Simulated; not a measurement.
A plane-wave DFT run (scalar-relativistic PAW potentials unless the input names others): input and command.

```yaml
crystal:
  lattice:
    - [3.8861240893, 0.0, 0.0]
    - [0.0, 3.8861240893, 0.0]
    - [0.0, 0.0, 30.0]
  atoms:
    - { symbol: Zn, position: [0.0, 0.0, 0.5] }
    - { symbol: Zn, position: [0.5, 0.5, 0.5] }
    - { symbol: O, position: [0.0, 0.5, 0.5179351388] }
    - { symbol: O, position: [0.5, 0.0, 0.4820648612] }
  periodic: [true, true, false]
basis:
  ecutwfc: 420
  ecutrho_ratio: 1
kpoints:
  mp_grid: { grid: [8, 8, 1] }
hamiltonian:
  xc: pbe
  dispersion: d3bj
scf:
  occupations: { method: gaussian, width: 0.02 }
  max_iter: 80
output:
  forces: true
  eigenvalues: true
  stress: true
efield:
  axis: 3
  amplitude: 0.1
```

```bash
dft run input.yaml --threads 2 --pin off --max-ram 5120MiB --backend cpu --events-out ev --progress --plain --runs-dir out
```

Abridged log:
```
Pseudopotentials: kind: paw
Pseudopotential: Zn, paw, valence charge 12, recommended cutoff 420 eV (normal)
Pseudopotential: O, paw, valence charge 6, recommended cutoff 420 eV (normal)
Functional definition: PBE
Crystal: 4 atoms, lattice volume = 453.059 Å³
Basis set: ecut = 420 eV, 8949 PW (Γ), exchange–correlation on 40×40×320 points (8 copies of the dense FFT grid, shifted against one another)
Bands: 22, of which v1, the nominal top of the filled ones, is band 18 counted from 1 (17 counted from 0)
Symmetry: 8 space group operations
k-points: 15 of 64
Initial density: superposition of atomic densities (neutral atoms: chi_scale 0, normalization atom, screened)
Initial wavefunctions: pseudopotential atomic-orbital guess
Functional: x = pbe(κ = 0.804, μ = 0.21951497), c = pbe(β = 0.06672455)
SCF iter   1: F=—  HF=-7780.620618 eV  |F-HF|=—  |Δ(HF+E_count)|=         —  Δρ=5.38e-2  dr2=1.48e1  ethr=3.10e-3  p=0.022 e·Å  V_vac-E_F(+/−)=7.70/6.38 eV  ⟨swp⟩=7.9  Hψ=1975  notcnv=0
efield: sawtooth ramp at fractional position 0.7833 (placed from the atoms, in the widest stretch of the axis that holds none; the zero of the levels goes with the place), width 0.4333; the density the first Hamiltonian is built on has a dipole p = 0.022 e·Å; `efield.dipole_correction` is off, so that where the cell repeats along the axis the dipole's images put a field D = 8.93e-3 V/Å through it; the planar-averaged density in the ramp window peaks in size at 2.6e-3 e/Å³
SCF iter   2: F=—  HF=-7777.234972 eV  |F-HF|=—  |Δ(HF+E_count)|=    3.39e0  Δρ=3.52e-2  dr2=3.09e0  ethr=3.10e-3  p=0.018 e·Å  V_vac-E_F(+/−)=5.32/3.94 eV  ⟨swp⟩=4.1  Hψ=1008  notcnv=0
SCF iter   3: F=—  HF=-7776.505311 eV  |F-HF|=—  |Δ(HF+E_count)|=   7.30e-1  Δρ=8.35e-3  dr2=2.21e-1  ethr=3.10e-3  p=0.020 e·Å  V_vac-E_F(+/−)=5.98/4.64 eV  ⟨swp⟩=2.7  Hψ=790  notcnv=0
SCF iter   4: F=—  HF=-7776.485915 eV  |F-HF|=—  |Δ(HF+E_count)|=   1.94e-2  Δρ=4.79e-3  dr2=5.49e-2  ethr=6.13e-4  p=0.017 e·Å  V_vac-E_F(+/−)=5.71/4.33 eV  ⟨swp⟩=2.7  Hψ=762  notcnv=0
SCF iter   5: F=—  HF=-7776.460961 eV  |F-HF|=—  |Δ(HF+E_count)|=   2.50e-2  Δρ=9.83e-4  dr2=4.76e-3  ethr=1.53e-4  p=0.019 e·Å  V_vac-E_F(+/−)=5.58/4.23 eV  ⟨swp⟩=3.3  Hψ=665  notcnv=0
SCF iter   6: F=—  HF=-7776.461615 eV  |F-HF|=—  |Δ(HF+E_count)|=   6.55e-4  Δρ=6.11e-4  dr2=1.79e-3  ethr=1.32e-5  p=0.018 e·Å  V_vac-E_F(+/−)=5.63/4.27 eV  ⟨swp⟩=3.1  Hψ=828  notcnv=0
SCF iter   7: F=—  HF=-7776.461551 eV  |F-HF|=—  |Δ(HF+E_count)|=   6.47e-5  Δρ=2.77e-4  dr2=4.46e-4  ethr=4.98e-6  p=0.020 e·Å  V_vac-E_F(+/−)=5.62/4.27 eV  ⟨swp⟩=2.4  Hψ=472  notcnv=0
SCF iter   8: F=—  HF=-7776.461525 eV  |F-HF|=—  |Δ(HF+E_count)|=   2.56e-5  Δρ=5.29e-5  dr2=1.50e-5  ethr=1.24e-6  p=0.020 e·Å  V_vac-E_F(+/−)=5.60/4.25 eV  ⟨swp⟩=2.3  Hψ=565  notcnv=0
SCF iter   9: F=—  HF=-7776.475421 eV  |F-HF|=—  |Δ(HF+E_count)|=   1.39e-2  Δρ=4.29e-5  dr2=2.04e-6  ethr=4.18e-8  p=0.019 e·Å  V_vac-E_F(+/−)=5.60/4.25 eV  ⟨swp⟩=3.5  Hψ=928  notcnv=0
SCF iter  10: F=—  HF=-7776.475428 eV  |F-HF|=—  |Δ(HF+E_count)|=   7.12e-6  Δρ=2.47e-5  dr2=5.80e-7  ethr=5.66e-9  p=0.019 e·Å  V_vac-E_F(+/−)=5.60/4.25 eV  ⟨swp⟩=2.0  Hψ=600  notcnv=0
SCF iter  11: F=-7776.475432 eV  HF=-7776.475432 eV  |F-HF|=1.23e-8  |Δ(HF+E_count)|=   3.89e-6  Δρ=2.96e-6  dr2=2.91e-8  ethr=2.78e-10  p=0.019 e·Å  V_vac-E_F(+/−)=5.60/4.25 eV  ⟨swp⟩=6.5  Hψ=2031  notcnv=0
SCF 1 converged in 11 iterations: F = -7776.475432 eV  dr2 = 2.91e-8
SCF converged after 11 iterations
Free energy (F): -7776.475432 eV
Harris-Foulkes:  -7776.475432 eV  (|F-HF|=1.23e-8)
Internal energy: -7776.475432 eV  (E = F + TS)
E sigma→0 (E₀):  -7776.475432 eV
Fermi energy:    -4.953060 eV
Dipole field:    D = 0.007756 V/Å  (p = 0.019418 e·Å, saw-weighted)
Work function:   not extracted (applied field tilts the vacuum); planar V_es + V_field profile in the machine report
Levels:          The Fermi level and band energies are counted from a zero that moves with the ramp; work functions are not
Vacuum region:   at the solve's end the planar-averaged density reaches -2.49e-3 e/Å³ inside the ramp window [0.7500, 0.2500] (bound 1e-5 e/Å³)
  E_disp       = -0.396951  (pairwise vdW)
--- Forces (eV/Å), atoms counted from 1 ---
  atom   1  Zn     0.00000000     0.00000000     0.03439877
  atom   2  Zn     0.00000000     0.00000000     0.03439877
  atom   3  O      0.00000000     0.00000000    -0.01889863
  atom   4  O      0.00000000     0.00000000    -0.05114459
--- 2D stress c σ (N/m, compression-positive) ---
        8.480929       0.000000       0.000000
        0.000000       8.480929       0.000000
        0.000000       0.000000       0.000000
  P = ½ c Tr σ = 8.4809 N/m
```

Question: Find the fault.

Answer: The fault is a density cutoff too low for products of the waves, which reach up to 4 times the waves' cutoff (basis.ecutrho_ratio: not typed → 1, the first being the value of the sound run). Setting it back cures it. The log, from which this was withheld above, says: «Warning: basis.ecutrho_ratio = 1 (ecutrho = 420 eV) is below the records' recommended 1680 eV» «WARN: efield: at this solve's end the planar-averaged density reaches -2.49e-3 e/Å³ inside the ramp window [0.7500, 0.2500] (bound 1e-5 e/Å³); the window's nearer edge stands 6.96 Å from this solve's nearest atom along the axis. Its free energy, forces, stress, dipole, levels and responses can be off, and this figure does not tell by how much. The cell may have no vacuum along `efield.axis`. A short vacuum …» «settings of this run that can trade accuracy for cost: basis.ecutrho_ratio < 4. Do not mix this run's numbers with those of runs without the same settings; the input reference describes each key» The run converged all the same, with an energy at zero smearing 946 meV/atom below the reference's, largest force 0.051 eV/Å, gap on the mesh 2.00 eV, so convergence alone doesn't show that an input is right. A reference run from the same start on usual settings converged with largest force 0.034 eV/Å, gap on the mesh 1.96 eV.

Time: 5.3 s on 2 threads of Intel(R) Xeon(R) 6975P-C (Granite Rapids) (shared host), peak memory 0.52 GiB.